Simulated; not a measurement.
All numbers below come from DFT PBE, scalar-relativistic, plane waves, PAW. All cells share a 420 eV cutoff and Γ-centred k meshes spaced about 0.3 Å⁻¹ or finer (0.25 for metals, 2π included). No spin polarisation.

These are static total energies at zero pressure.

Compare these two cells of SiW₂, each relaxed at this level.

A.

```xyz
6
Lattice="-2.9889 2.9889 2.4626 2.9889 -2.9889 2.4626 2.9889 2.9889 -2.4626" Properties=species:S:1:pos:R:3 pbc="T T T"
Si    0.0000    0.0000    1.2313
Si    0.0000    0.0000    3.6939
W     3.9408    0.9518    0.0000
W    -0.9518    2.0371    2.4626
W     2.0371    0.9518    2.4626
W     0.9518    2.0371    0.0000
```

B.

```xyz
9
Lattice="6.9935 0.0000 0.0000 -3.4967 6.0565 0.0000 0.0000 0.0000 3.1531" Properties=species:S:1:pos:R:3 pbc="T T T"
Si    3.4967    2.0188    0.0000
Si    0.0000    4.0377    0.0000
Si    0.0000    0.0000    1.5766
W    -2.5509    4.4182    0.0000
W     5.1017    0.0000    0.0000
W     0.9459    1.6383    0.0000
W    -1.3695    2.3720    1.5766
W     2.1272    3.6845    1.5766
W     2.7390    0.0000    1.5766
```

Question: Which would you expect to be lower, and how large is the difference?

Answer: A is lower, by 100 meV/atom. A has space group I4/mcm (No. 140), 14.7 Å³/atom and no gap on its mesh; B has the Fe2P type, space group P-62m (No. 189), 14.8 Å³/atom and no gap. Counting Si atoms around W (those within 1.25 times the shortest such distance or 1.15 times the sum of covalent radii, 1.27 where that leaves under three; a slash parts the counts of unlike sites), A has W 4 and B has W 4/5. A holds Si–Si chains (shortest 2.46 Å); in B the shortest Si–Si distance is 3.15 Å. Both come from trial cells of a structure search, whose lowest cell (P4/nmm, 14.9 Å³/atom) lies 24 meV/atom below the lower of the two.

These runs have no spin–orbit coupling, which can matter for W. Cells relaxed within their symmetry can be saddle points. Some types were kept out of the candidates beforehand, so the set may lack a known form.

Cost: 3 of the runs behind this (PBE cell relaxation; inputs of 6 to 9 atoms) took 53 s to 3.2 min of wall time each, on one thread of Arm Neoverse V1. Launch command: `dft run input.yaml --threads 1 --pin off --max-ram 2560MiB --backend cpu --events-out ev --progress --plain --runs-dir out`. The hosts were shared, so the times are rough. The program was a development build.
